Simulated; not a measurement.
## Equation of state of gallium, alpha-Ga (Cmce)

Method: DFT, PBEsol, plane waves (420 eV) with PAW, scalar-relativistic. The PAW files were generated under PBE, with cores re-solved for the functional.

The cell is scaled uniformly from the relaxed one, with fractional coordinates and shape fixed. Energies are extrapolated to zero smearing, pressures are those at the given smearing. Because the bonds are stretched with the cell, B₀ of this curve lies above the true bulk modulus of such a structure. Magnetic state: spin not included.

```csv
V (Å³/atom),E − E₀ (meV/atom),P (GPa)
16.779,67.8,10.82
17.542,27.5,6.33
18.304,6.3,2.80
19.067,0.0,0.03
19.830,5.3,-2.12
20.592,19.8,-3.80
21.355,41.3,-5.10
```

**Question.** Fit a third-order Birch-Murnaghan equation.

**Answer.** V₀ = 19.07 Å³/atom, B₀ = 61 GPa, B₀′ = 5.1.

Time and hardware: 7 timed runs behind this (PBEsol equation of state; inputs of 4 atoms) took 4.7 to 5.5 s of wall time each (median 5.1 s), on 4 threads (processor not recorded). The program was a development build.
